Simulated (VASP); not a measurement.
# MgSe: relaxation of the atoms with PBE

The system is MgSe, a slab with vacuum.

```xyz
4
Lattice="3.8922 0.0000 0.0000 0.0000 3.8922 0.0000 0.0000 0.0000 16.7522" Properties=species:S:1:pos:R:3 pbc="T T T"
Mg    0.0000    0.0000    7.0000
Mg    1.9461    1.9461    9.7522
Se    1.9461    1.9461    7.0000
Se    0.0000    0.0000    9.7522
```

The cell was built by a generator and needn't be a form met in nature.

```json
{
  "Program": "VASP 6.6.1",
  "Task": "relaxation of the atoms",
  "Functional": "PBE",
  "Potentials or basis": "VASP PAW PBE potentials, release 64 (Mg, Se)",
  "Cutoff": "520 eV",
  "k mesh": "7 × 7 × 1",
  "Occupations": "gaussian, width 0.03 eV",
  "Spin": "no spin polarisation",
  "Dipole correction": "yes",
  "Further INCAR settings": "ALGO = Fast; EDIFF = 1e-06; IBRION = 2; EDIFFG = -0.01; NSW = 90"
}
```

```json
{
 "Energy gained by relaxing": "65.4 meV/atom",
 "Ionic steps": "8",
 "Largest force after relaxing": "0.005 eV/Å",
 "Band gap on the k mesh": "2.35 eV, indirect (least direct gap 2.47 eV)"
}
```

Forces in eV/Å, atoms in the order of the input:
```
Mg   0.000  0.000 -0.004
Mg   0.000  0.000  0.004
Se   0.000  0.000  0.005
Se   0.000  0.000 -0.005
```

The path:
| step | energy change (eV) | largest force (eV/Å) | pressure (GPa) |
| --- | --- | --- | --- |
| 1 | 0.0000 | 0.6660 | -1.14 |
| 2 | -0.0595 | 0.6024 | -1.14 |
| 3 | -0.1929 | 0.3974 | -1.15 |
| 4 | -0.2360 | 0.2800 | -1.29 |
| 5 | -0.2582 | 0.0973 | -1.22 |
| 6 | -0.2584 | 0.1110 | -1.22 |
| 7 | -0.2612 | 0.0375 | -1.12 |
| 8 | -0.2615 | 0.0051 | -1.07 |

Final structure:
```yaml
crystal:
  lattice:
    - [3.89217, 0.00000, 0.00000]
    - [0.00000, 3.89217, 0.00000]
    - [0.00000, 0.00000, 16.75218]
  atoms:
    - { symbol: Mg, position: [0.00000, 0.00000, 0.43382] }
    - { symbol: Mg, position: [0.50000, 0.50000, 0.56618] }
    - { symbol: Se, position: [0.50000, 0.50000, 0.40839] }
    - { symbol: Se, position: [0.00000, 0.00000, 0.59161] }
```

Levels at points of the mesh, in eV from the valence-band top:
```csv
k point,band 5,band 6,band 7,band 8,band 9,band 10,band 11,band 12
"(0.00, 0.00, 0.00)",-0.86,-0.83,-0.12,-0.12,2.35,2.91,4.84,5.04
```

It took 2.4 min on 2 MPI ranks on Intel(R) Xeon(R) Platinum 8488C (Sapphire Rapids), on a shared host, peak memory 0.34 GiB a rank.

PBE gaps usually lie below the measured ones, often by a third to a half.
